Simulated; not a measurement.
Computed with DFT PBE, scalar-relativistic, plane waves, PAW. All cells share a 420 eV cutoff and Γ-centred k meshes spaced about 0.3 Å⁻¹ or finer (0.25 for metals, 2π included). No spin polarisation.

Temperature and zero-point effects are left out.

Two relaxed structures of ZrHgSb3S3:

A.

```xyz
8
Lattice="3.1914 -4.0245 0.0000 3.1914 4.0245 0.0000 0.0000 0.0000 8.7383" Properties=species:S:1:pos:R:3 pbc="T T T"
Zr    0.0000    0.0000    5.6689
Hg    3.1914    0.0000    1.3392
Sb    3.1914    2.3140    8.2897
Sb    3.1914   -2.3140    8.2897
Sb    3.1914    0.0000    5.6412
S     3.1914    2.1424    4.2107
S     3.1914   -2.1424    4.2107
S     0.0000    0.0000    1.3576
```

B.

```xyz
8
Lattice="7.4218 0.0000 0.0000 0.0000 3.9634 0.0000 -1.5905 0.0000 7.6744" Properties=species:S:1:pos:R:3 pbc="T T T"
Zr   -0.2396    1.9817    4.3708
Hg    2.2151    0.0000    3.7531
Sb    0.8118    0.0000    6.2320
Sb    5.0386    0.0000    3.4605
Sb    6.0180    1.9817    1.0624
S     1.0502    1.9817    2.1942
S     4.9405    1.9817    5.4021
S     4.3303    0.0000    0.1696
```

Question: Which would you expect to be lower, and how large is the difference?

Answer: B is lower, by 76 meV/atom. A has space group Cmm2 (No. 35), 28.1 Å³/atom and no gap on its mesh; B has space group Pm (No. 6), 28.2 Å³/atom and no gap. The shortest distance is 2.38 Å (Zr–S) in A and 2.47 Å (Zr–S) in B. In A, Zr has 2 S at 2.38 Å and 4 Sb at 3.13–3.19 Å; Hg is surrounded by 2 Sb at 2.92 Å, 2 S at 3.19 Å and 2 S at 3.58 Å; Sb on a site of symmetry m has 1 S at 2.49 Å, 1 Hg at 2.92 Å and 1 Zr at 3.13 Å; S on a site of symmetry m is surrounded by 1 Zr at 2.38 Å, 1 Sb at 2.58 Å, 2 S at 3.20 Å, 1 S at 3.42 Å and 1 Hg at 3.58 Å; 2 more sites not described. In B, Zr is surrounded by 2 S at 2.47–2.53 Å, 4 Sb at 2.91–3.06 Å and 2 Hg at 3.21 Å; Hg has 2 S at 2.78 Å, 2 Sb at 2.84–2.85 Å and 2 Zr at 3.21 Å; Sb on its first site is surrounded by 1 S at 2.51 Å, 1 Hg at 2.85 Å and 2 Zr at 2.91 Å; S on its first site is surrounded by 1 Zr at 2.53 Å, 1 Sb at 2.70 Å and 2 Hg at 2.78 Å; 4 more sites not described. Both come from trial cells of a structure search.

No dispersion correction is applied, so the spacing and binding between layers, chains or molecules are poorly described (Cmm2), and this can change margins and order among such cells. These runs have no spin–orbit coupling, which can matter for Hg and Sb. In Cmm2, Pm an odd number of electrons in the primitive cell allows no gap without spin; a larger cell or a magnetic state could open one. Trial moments fell under 0.15 μB along the way in Cmm2 and Pm; another start might hold them. Cells relaxed within their symmetry can be saddle points.

Wall times with 8 atoms in the input, where recorded: PBE single point (2 runs), 56 to 83 s each; PBE cell relaxation (2 runs), 6.6 to 8.8 min each. They ran on one thread of Arm Neoverse V1. Launch command: `dft run input.yaml --threads 1 --pin off --max-ram 2560MiB --backend cpu --events-out ev --progress --plain --runs-dir out`. The times give a sense of scale, and aren't a controlled comparison. The hosts were shared, and the program was a development build.
